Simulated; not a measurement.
**VSi₂: from a trial structure to a relaxed crystal**

Computed with DFT PBE, scalar-relativistic, plane waves, PAW. Cutoff 420 eV, Γ-centred k mesh, Gaussian smearing, no spin polarisation in the final step.

The start puts VSi₂ on the sites of a reported Hg2Rh cell (P4/mmm, No. 123), with V in place of Rh, Si in place of Hg, at a guessed volume.

```xyz
3
Lattice="3.8373 0.0000 0.0000 0.0000 3.8373 0.0000 0.0000 0.0000 2.5278" Properties=species:S:1:pos:R:3 pbc="T T T"
V     0.0000    0.0000    0.0000
Si    0.0000    1.9186    1.2639
Si    1.9186    0.0000    1.2639
```

Cell and atoms relax at zero pressure; the relaxation can't lower the symmetry of the start. After a coarse first stage the cell is made exact in the group found at 0.06 Å.

The zero of energy is the elements' standard structures at the same level; no fitted shifts are applied.

(1) Which crystal results?

(2) What are its volume, energy, density and gap?

Results:

(1) It keeps P4/mmm (No. 123). Conventional cell: a = 4.254 Å, c = 2.574 Å. V has 8 Si at 2.49 Å and 2 V at 2.57 Å; around Si lie 4 V at 2.49 Å, 2 Si at 2.57 Å and 4 Si at 3.01 Å.

```xyz
3
Lattice="4.2538 0.0000 0.0000 0.0000 4.2538 0.0000 0.0000 0.0000 2.5742" Properties=species:S:1:pos:R:3 pbc="T T T"
V     0.0000    0.0000    0.0000
Si    0.0000    2.1269    1.2871
Si    2.1269    0.0000    1.2871
```

(2) The volume per atom is 15.53 Å³, the density is 3.82 g/cm³ and the energy over the elements is -0.08 eV/atom. The gap on the 12×12×18 mesh is 0 eV (a metal).

The final run used a 12×12×18 mesh on its 3-atom cell and 0.10 eV smearing. The k mesh leaves about 4 meV/atom of noise in metals. A structure relaxed within its symmetry needn't be a true minimum.

Cost: 3 runs of about 0.94 core-minutes in all, on Arm Neoverse V2 (shared hosts).